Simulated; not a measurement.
**LaOF: settings compared**

input.yaml:

```yaml
crystal:
  lattice:
    - [2.029185, 3.514643, 0.0]
    - [-2.029185, 3.514643, 0.0]
    - [0.0, -2.343095, 6.722002]
  atoms:
    - { symbol: O, position: [0.1218, 0.1218, 0.3654] }
    - { symbol: O, position: [0.8782, 0.8782, 0.6346] }
    - { symbol: La, position: [0.2424, 0.2424, 0.7272] }
    - { symbol: La, position: [0.7576, 0.7576, 0.2728] }
    - { symbol: F, position: [0.3701, 0.3701, 0.1103] }
    - { symbol: F, position: [0.6299, 0.6299, 0.8897] }
  symmetry: { tolerance: 0.0003 }
kpoints:
  mp_grid: { grid: [5, 5, 5], shift: [0, 0, 0] }
magnetization:
  spin_polarized: false
scf:
  occupations: { method: fermi_dirac, width: 0.0141 }
hamiltonian:
  pseudopotentials: { kind: paw }
  xc: pbe
basis:
  ecutwfc: 420
output:
  forces: true
  stress: true
  eigenvalues: true
```

The command:

```bash
dft run input.yaml --threads 1 --pin off --max-ram 2560MiB --backend cpu --events-out ev --progress --plain --runs-dir out
```

Origin of the cell: a known structure type with other elements, at an estimated volume, so it need not be a known compound.

Output of this run (shortened):

```
SCF iter   1: F=—  HF=-15264.350742 eV  Δρ=1.63e-3  dr2=9.76e-4
SCF iter   2: F=—  HF=-15264.352157 eV  Δρ=8.34e-4  dr2=2.15e-4  defer=30
SCF iter   3: F=—  HF=-15264.352840 eV  Δρ=3.69e-4  dr2=9.49e-5  defer=11
SCF iter   4: F=—  HF=-15264.352862 eV  Δρ=7.31e-5  dr2=3.57e-6  defer=11
SCF iter   5: F=—  HF=-15264.352870 eV  Δρ=4.43e-5  dr2=1.47e-6  defer=11
SCF iter   6: F=-15264.352871 eV  HF=-15264.352871 eV  Δρ=9.90e-6  dr2=8.45e-8
SCF 1 converged in 6 iterations: F = -15264.352871 eV  dr2 = 8.45e-8
SCF converged after 6 iterations
Free energy (F): -15264.352871 eV
Harris-Foulkes:  -15264.352871 eV  (|F-HF|=1.36e-7)
Internal energy: -15264.352871 eV  (E = F + TS)
E sigma→0 (E₀):  -15264.352871 eV
Fermi energy:    10.400090 eV
--- Per-component energies (eV) ---
  E_band       = -88.477366
  E_kinetic    = 1150.040856
  E_local      = -2442.376686  (includes V_loc(G=0)·N_el)
  E_nonlocal   = 435.195126
  E_hartree    = 896.511589
  E_xc         = -589.097220
  E_vxc        = -692.071947  (∫ρ·V_xc dr)
  E_paw        = -11551.101300  (= ΣΔE_a)
  E_vpaw       = -332.298068  (= ΣTr[D̂ρ^β])
  E_aug_tail   = 0.009000  (compensation charges beyond the density's cutoff)
  E_ewald      = -3163.534236
  E_smearing   = -0.000000  (= −TS)
  Σ components = -15264.352871   (vs F -15264.352871, Δ=0.00e0)
--- Forces (eV/Å), atoms counted from 1 ---
  atom   1  O     -0.000000     0.000000     0.112558
  atom   2  O      0.000000    -0.000000    -0.112558
  atom   3  La    -0.000000    -0.000000    -0.227934
  atom   4  La    -0.000000     0.000000     0.227934
  atom   5  F     -0.000000     0.000000     0.044210
  atom   6  F     -0.000000    -0.000000    -0.044210
  max |Σ_I F_I| component: 5.55e-17 eV/Å
--- Stress (GPa, compression-positive) ---
        0.982526       0.000000       0.000000
        0.000000       0.982526       0.000000
        0.000000       0.000000       1.414912
  P = ⅓ Tr σ = 1.1267 GPa (11.267 kbar)
```

The same input was run again with these changes:

1. `scf.n_extra_bands` default → 2; `kpoints.mp_grid.shift` [0, 0, 0] → [0.5, 0.5, 0.5]
2. `scf.mixing.preconditioner` default → kerker_dos; `basis.ecutwfc` 420 → "51.4 Ry"
3. `crystal.symmetry` { tolerance: 0.0003 } → { detect: false }
4. `scf.n_extra_bands` default → 0; `scf.occupations` { method: fermi_dirac, width: 0.0141 } → { method: fermi_dirac, width: 0.3 }; `scf.max_iter` default → 50

```tsv
run	end	SCF iterations	P (GPa)	max force component (eV/Å)	moment (μB)	ΔE(σ→0) (meV/atom)
base	converged	6	1.13	0.228	–	0
1	converged	6	1.13	0.228	–	-0.01
2	converged	6	1.13	0.228	–	-3.86
3	converged	6	1.13	0.228	–	0.00
4	input refused	0	–	–	–	–
```

Energies are compared only where functional, datasets, charge and starting cell are the same.

Caveats of the base run: no spin-orbit coupling, though heavy elements are present.

Run 1: the k mesh keeps only part of the crystal's symmetry.

The base run ran for 2.5 s on 1 thread of AMD EPYC 7R43 64-Core Processor (Zen 3) (shared host), peak memory 0.42 GiB, from the program's own first density.
